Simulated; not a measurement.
What DFT gives for BaFe₂

```
CELL_PARAMETERS angstrom
4.52440 0.00000 0.00000
0.00000 3.80769 0.00000
-1.65108 0.00000 8.07562
ATOMIC_POSITIONS crystal
Ba 0.41978 0.25000 0.28470
Ba 0.58022 0.75000 0.71530
Fe 0.82881 0.25000 0.02234
Fe 0.17119 0.75000 0.97766
Fe 0.03910 0.25000 0.60470
Fe 0.96090 0.75000 0.39530
```

The numbers come from plane-wave PAW DFT: PBE, with U_eff = 5.18 eV on Fe d (all-electron-ortho-atomic projectors), spin-orbit coupling, 420 eV, 4×5×3 Γ-centred k points, fermi-dirac occupations (width 0.0648 eV). Nothing was relaxed.

Magnetic state (reached from a saved solution, and it need not be the lowest): Fe3 along (-0.88, 0.00, 0.47), Fe4 along (0.88, 0.00, -0.47), Fe5 along (-0.87, 0.00, 0.49), Fe6 along (0.87, 0.00, -0.49).

(1) Give the spin moments.

(2) Metal or insulator?

(3) Where is the largest force?

(4) Is the cell too large or too small?

(5) How is the charge shared?

Origin: a known structure type with other elements, at an estimated volume, so it need not be a known compound. Caveats: the k mesh is coarse if the cell is a metal; atoms or cell far from equilibrium; the SCF threshold is loose for a stress.

Answers

(1) Fe3 3.07, Fe4 3.07, Fe5 3.05, Fe6 3.05 μB of spin moment in Bader basins; net size 0.00 μB a cell.

(2) It is a metal, with about 2.6 states/eV a cell as the mean within 0.25 eV of the Fermi level.

(3) The largest is on Fe3 (and as large on other atoms): 0.83 eV/Å, components (-0.81, 0.00, 0.16). It makes 131° with the line to a nearest neighbour, Fe4 at 2.53 Å.

(4) The pressure is 10.6 GPa (compression positive), so with the atoms held at these fractions the cell would first expand; the forces are large, so a full relaxation may end otherwise. The principal stresses 8.4, 10.7, 12.8 GPa differ, so its shape would change too.

(5) Bader charges in e: Ba +0.79, Fe -0.47 to -0.32. In the mean Ba gives up most and Fe takes most.

Run time: the run behind this (6 atoms in its input) took 5.3 min on 2 threads (processor not recorded). The program was a development build.
